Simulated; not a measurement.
# CrSe2: a two-dimensional sheet

It was reached by relaxing an invented guess, and it needn't be the stable form of this composition.

Computed with DFT PBE, scalar-relativistic, plane waves, PAW. Plane waves to 420 eV, a k mesh through Γ of 18×18×1 on the computed 3-atom cell and Gaussian smearing (0.10 eV); collinear spin from starting moments 2.6 -0.2 -0.2 μB.

This is a two-dimensional sheet: the third axis spans vacuum and isn't periodic.

```yaml
crystal:
  periodic: [true, true, false]
  lattice:
    - [3.45326, 0.00000, 0.00000]
    - [-1.72663, 2.99061, 0.00000]
    - [0.00000, 0.00000, 29.50719]
  atoms:
    - { symbol: Cr, position: [0.00000, 0.00000, 0.28807] }
    - { symbol: Se, position: [0.33333, 0.66667, 0.33858] }
    - { symbol: Se, position: [0.66667, 0.33333, 0.23756] }
```

Energies over the elements count from the elements' standard structures at the same level, with no fitted energy shifts.

| Item | Value |
| --- | --- |
| Layer group | p-3m1 (No. 72) |
| In-plane cell | a = 3.453 Å, b = 3.453 Å, γ = 120.0° |
| Area per atom | 3.44 Å² |
| Thickness between the outermost nuclei | 2.98 Å |
| Formation energy | −0.44 eV/atom |
| Band gap over mesh and path | none (metal or semimetal) |
| Net moment per atom | 0.72 μB |
| Moment by site | Cr 2.4; Se -0.2 (×2) μB |
| Density of states at the Fermi level | 2.6 states/eV per cell |
| Löwdin character within 0.5 eV of the Fermi level | Cr 3d 57 %, Se 4p 40 % |
| Bader charges (e) | Cr1 1.10, Se2 -0.55, Se3 -0.55 |

The last run used collinear spin, an 18×18×1 mesh for its 3-atom cell and Gaussian smearing of 0.10 eV. No Hubbard U is applied to the 3d shell of Cr. The reference form of Se is held partly by dispersion forces, which this level lacks. The magnetic state reached may not be the lowest. Site moments count only spheres around the atoms; the net moment includes the space between them.

Run time: one of the runs behind this (3 atoms in its input, 3 SCF iterations), needed 4.4 min (wall time) on one thread of Intel Xeon at 2.5 GHz (Skylake/Cascade Lake), with a peak memory of 0.85 GiB. The command was `dft run input.yaml --threads 1 --pin off --max-ram 2560MiB --backend cpu --events-out ev --progress --plain --runs-dir out`. The host was shared, and the program was a development build.
